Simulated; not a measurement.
## Calculated with an electronic-structure code: VO2, settings compared

The command:

```bash
dft run input.yaml --threads 1 --pin off --max-ram 2560MiB --backend cpu --events-out ev --progress --plain --runs-dir out
```

The input file (plane waves):

```yaml
crystal:
  lattice:
    - [4.48176695, 0.0, 0.0]
    - [0.0, 4.48176695, 0.0]
    - [0.0, 0.0, 2.94609702]
  atoms:
    - { symbol: V, position: [0.0, 0.0, 0.0], spin: 0.9 }
    - { symbol: V, position: [0.5, 0.5, 0.5], spin: 0.9 }
    - { symbol: O, position: [0.304, 0.304, 0.0] }
    - { symbol: O, position: [0.696, 0.696, 0.0] }
    - { symbol: O, position: [0.804, 0.196, 0.5] }
    - { symbol: O, position: [0.196, 0.804, 0.5] }
kpoints:
  mp_grid: { grid: [4, 4, 6], shift: [0, 0, 0] }
magnetization:
  spin_polarized: true
scf:
  occupations: { method: gaussian, width: 0.0102 }
hamiltonian:
  pseudopotentials: { kind: paw }
  xc: pbe
  hubbard:
    projectors: all-electron-ortho-atomic
    sites: [{ species: V, l: d, u_eff: 5.06 }]
basis:
  ecutwfc: 420
output:
  forces: true
  stress: true
  eigenvalues: true
  write_density: true
  write_potential: true
  elf: true
  volumetric_format: npy
```

Origin of the cell: a known structure type with other elements, at an estimated volume, so it need not be a known compound.

Output of this run (shortened):

```
V: projections on atomic orbitals take those of the free atom [Ne] 3s2 3p6 3d3 4s2, of charge +0.00 (hamiltonian.pseudopotentials.projection_atoms); the dataset's partial waves leave at most […]
O: projections on atomic orbitals take those of the free atom [He] 2s2 2p4, of charge +0.00 (hamiltonian.pseudopotentials.projection_atoms); the dataset's partial waves leave at most 1.9e-8 o […]
Pseudopotentials: kind: paw
Pseudopotential: V, paw, valence charge 13, recommended cutoff 420 eV (normal), V.paw
Pseudopotential: O, paw, valence charge 6, recommended cutoff 420 eV (normal), O.paw
Functional definition: PBE
  exchange = pbe_x(kappa = kappa, mu = beta*pi^2/3)
  correlation = pbe_c(beta = beta)
Crystal: 6 atoms, lattice volume = 59.176 Å³
Basis set: ecut = 420 eV, 1161 PW (Γ), exchange–correlation on 60×60×40 points (8 copies of the dense FFT grid, shifted against one another)
Bands: 32, of which v1, the nominal top of the filled ones, is band 25 counted from 1 (24 counted from 0)
Symmetry: 16 space group operations
[… 8 lines left out …]
Initial density: superposition of atomic densities (chi_scale 0.1, normalization cell, long waves kept (reshape's long-wave potential 0.00 eV rms))
Starting moments: Σ|m| = 1.8 μB on 2 of 6 sites
Functional: x = pbe(κ = 0.804, μ = 0.219515), c = pbe(β = 0.066725)
SCF iter   1: F=—  HF=-8088.227268 eV  Δρ=4.52e-2  dr2=2.12e0  dr2_m=2.36e-1  M=2.000 μB ∫|m|=2.697 μB
SCF iter   2: F=—  HF=-8088.382887 eV  Δρ=2.30e-2  dr2=7.70e-1  dr2_m=4.71e-2  M=2.000 μB ∫|m|=3.162 μB  defer=79
SCF iter   3: F=—  HF=-8088.595822 eV  Δρ=1.80e-2  dr2=4.12e-1  dr2_m=1.84e-2  M=2.000 μB ∫|m|=3.349 μB  defer=81
SCF iter   4: F=—  HF=-8088.819053 eV  Δρ=8.58e-3  dr2=5.15e-2  dr2_m=6.79e-3  M=2.000 μB ∫|m|=3.374 μB  defer=81
SCF iter   5: F=—  HF=-8089.033181 eV  Δρ=9.58e-3  dr2=2.94e-2  dr2_m=1.49e-2  M=2.000 μB ∫|m|=3.459 μB  defer=84
[… 10 lines left out …]
SCF iter  16: F=—  HF=-8089.759321 eV  Δρ=1.18e-4  dr2=7.72e-6  dr2_m=1.33e-6  M=2.000 μB ∫|m|=2.835 μB  defer=100
SCF iter  17: F=—  HF=-8089.759336 eV  Δρ=6.04e-5  dr2=1.88e-6  dr2_m=3.59e-7  M=2.000 μB ∫|m|=2.831 μB  defer=100
SCF iter  18: F=—  HF=-8089.759341 eV  Δρ=2.06e-5  dr2=1.13e-7  dr2_m=5.29e-8  M=2.000 μB ∫|m|=2.828 μB  defer=100
SCF iter  19: F=-8089.759342 eV  HF=-8089.759342 eV  Δρ=3.06e-6  dr2=7.04e-9  dr2_m=1.49e-9  M=2.000 μB ∫|m|=2.826 μB
SCF iter  20: F=-8089.759342 eV  HF=-8089.759342 eV  Δρ=3.16e-6  dr2=3.92e-9  dr2_m=1.26e-9  M=2.000 μB ∫|m|=2.826 μB
an SCF along what the orbitals of the run's state read of its open shells (or to have them read: on a GPU, or by another smearing), with 14 of the crystal's symmetry operations given up (52 k […]
SCF converged after 2 iterations
Stability not told: the lowest value that the SCF's own minimisation read on its close, 6.8e-2 (residual 6.0e-4), is positive but too near zero to vouch for directions that it does not look a […]
Magnetization: 2.0000 μB (26.0000 up, 24.0000 down)
Absolute magnetization: 2.5091 μB (∫|ρ↑−ρ↓|, with the PAW one-centre terms)
Spin contamination: 0.0342 ħ² per cell (⟨S²⟩ above its minimum at these occupations)
Per-site moments (μB) at R_I (Å): [(0.877851, 0.794807), (0.877851, 0.794807), (-0.055890, 0.794807), (-0.055890, 0.794807), (-0.055890, 0.794807), (-0.055890, 0.794807)]
Free energy (F): -8090.113827 eV
Harris-Foulkes:  -8090.113827 eV  (|F-HF|=6.37e-12)
Internal energy: -8090.113827 eV  (E = F + TS)
E sigma→0 (E₀):  -8090.113827 eV
Fermi energy:    10.669494 eV
--- Per-component energies (eV) ---
  E_band       = -448.698204
  E_kinetic    = 1371.864376
  E_local      = -3533.682064  (includes V_loc(G=0)·N_el)
  E_nonlocal   = 89.456220
  E_hartree    = 1427.819362
  E_xc         = -556.499108
  E_vxc        = -707.880461  (∫ρ·V_xc dr)
  E_hubbard    = 7.666067  (on-site DFT+U / exact-exchange correction)
  E_vhub       = -0.037586  (the Hubbard potential's part of the band-sum identity)
  E_paw        = -2849.904377  (= ΣΔE_a)
  E_vpaw       = -524.067837  (= ΣTr[D̂ρ^β])
  E_aug_tail   = 0.010556  (compensation charges beyond the density's cutoff)
  E_ewald      = -4046.844859
  E_smearing   = -0.000000  (= −TS)
[… 4 lines left out …]
  atom   3  O     -0.425681    -0.425682    -0.000002
  atom   4  O      0.425681     0.425682     0.000002
  atom   5  O     -0.425681     0.425682    -0.000002
  atom   6  O      0.425681    -0.425682     0.000002
  max |Σ_I F_I| component: 1.11e-16 eV/Å
--- Stress (GPa, compression-positive) ---
        6.643978       0.000000      -0.000003
        0.000000       6.643990       0.000000
       -0.000004       0.000000      16.206453
  P = ⅓ Tr σ = 9.8315 GPa (98.315 kbar)
Occupation matrices written to <dir>
```

The same input was run again with these changes:

1. `scf.occupations.method` gaussian → cold; `scf.occupations.width` 0.0102 → 0.15
2. `basis.ecutwfc` 420 → "350 eV"

```csv
run,end,SCF iterations,P (GPa),max force component (eV/Å),moment (μB),ΔE(σ→0) (meV/atom)
base,converged,42,9.83,0.426,2.00,0
1,converged,34,9.83,0.426,2.00,0.00
2,converged,41,9.46,0.417,2.00,67.42
```

Energies are compared only where functional, datasets, charge and starting cell are the same.

Not properties of the system: run 2 (too coarse or loose: `basis.ecutwfc` = "350 eV").

Caveats of the base run: one start, so the magnetic state may not be the lowest.

Run 2: the cutoff lies below the datasets' advice.

The base run ran for 3.6 min on 1 thread of AMD EPYC 7R13 Processor (Zen 3), on a shared host, peak memory 0.83 GiB, from the program's own first density.
